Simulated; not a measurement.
**LaN (zincblende) under strain**

LaN built on the zincblende prototype, relaxed with r2SCAN in a plane-wave code. Space group F-43m (No. 216), cubic; conventional cell a = 5.605 Å, 22.01 Å³ an atom. Around La lie 4 N at 2.43 Å; around N lie 4 La at 2.43 Å.

The axes x, y and z are those of this cell:
```xyz
2
Lattice="0.0000 2.8024 2.8024 2.8024 0.0000 2.8024 2.8024 2.8024 0.0000" Properties=species:S:1:pos:R:3 pbc="T T T"
La    0.0000    0.0000    0.0000
N     1.4012    1.4012    1.4012
```

Unstrained: With PBE the valence top lies at X and the conduction bottom at Γ, 1.172 eV higher; the smallest vertical gap, at X, is 2.256 eV. The r2SCAN gap is indirect, 1.510 eV (X to Γ), below the direct gap of 2.509 eV at X. With HSE06 the valence top lies at X and the conduction bottom at Γ, 2.170 eV higher; the smallest vertical gap, at X, is 3.196 eV. Meshes: PBE 8×8×8, r2SCAN 8×8×8, HSE06 6×6×6. Strains are changes of length per length. After each strain the atoms were relaxed again with r2SCAN within the symmetry that the strain leaves, so tilts or polar shifts that break it weren't tested; points keep the names that they have in the unstrained zone. No spin polarisation and no zero-point or thermal motion; the cell was built from a prototype and may be hypothetical.

Changes of the least gap in eV (an overlap counts as a negative gap):

| strain | volume change (%) | space group | PBE | r2SCAN | HSE06 | energy rise, r2SCAN (meV/atom) |
| --- | --- | --- | --- | --- | --- | --- |
| epitaxial -0.5 % in the xy plane, free normal strain +0.81 % | -0.2 | I-4m2 | -0.012 | -0.012 | -0.012 | 0.2 |
| uniaxial +3.17 % along x | +3.2 | I-4m2 | -0.046 | -0.049 | -0.062 | 7.0 |
| epitaxial -3.75 % in the plane normal to [111], free normal strain +3.75 % | -3.9 | R3m | +0.069 | +0.080 | +0.083 | 26.2 |

Epitaxial -0.5 % in the xy plane, free normal strain +0.81 %. HSE06: the gap goes from 2.170 to 2.158 eV (-0.012 eV). Stress change with r2SCAN, compression positive: xx +0.25, yy +0.25, zz 0.00 GPa.

Uniaxial +3.17 % along x, other directions held. HSE06: the gap goes from 2.170 to 2.108 eV (-0.062 eV). Stress change with r2SCAN, compression positive: xx -3.23, yy -2.43, zz -2.43 GPa.

Epitaxial -3.75 % in the plane normal to [111], free normal strain +3.75 %. HSE06: the gap goes from 2.170 to 2.253 eV (+0.083 eV). Stress change with r2SCAN, compression positive: xx +3.50, yy +3.50, zz +3.50, xy -1.75, xz -1.75, yz -1.75 GPa.

The runs are scalar-relativistic, without spin-orbit coupling.

The meshes of the hybrids are coarse, so their gaps aren't converged to the digits shown.

Run times: 15 timed runs behind this (inputs of 2 atoms) took 1.3 to 77 s of wall time each (median 3.5 s), on 2 to 4 threads of Arm Neoverse V1 (where recorded). For example: PBE single point (3 runs), 1.3 to 1.4 s each on 4 threads; PBE band structure, 1.9 s on 2 threads; r2SCAN single point (4 runs), 2.9 to 3.5 s each on 2 to 4 threads; PBE relaxation, 5.8 s on 2 threads; r2SCAN relaxation, 8.4 s on 2 threads; HSE06 single point (4 runs), 40 to 77 s each on 2 to 4 threads. Launch command of the longest: `dft run input.yaml --threads 2 --pin off --max-ram 2211MiB --backend cpu --events-out ev --progress --plain --runs-dir out`. Each time covers all that its run computed. Some hosts were shared with other jobs. The program was a development build.
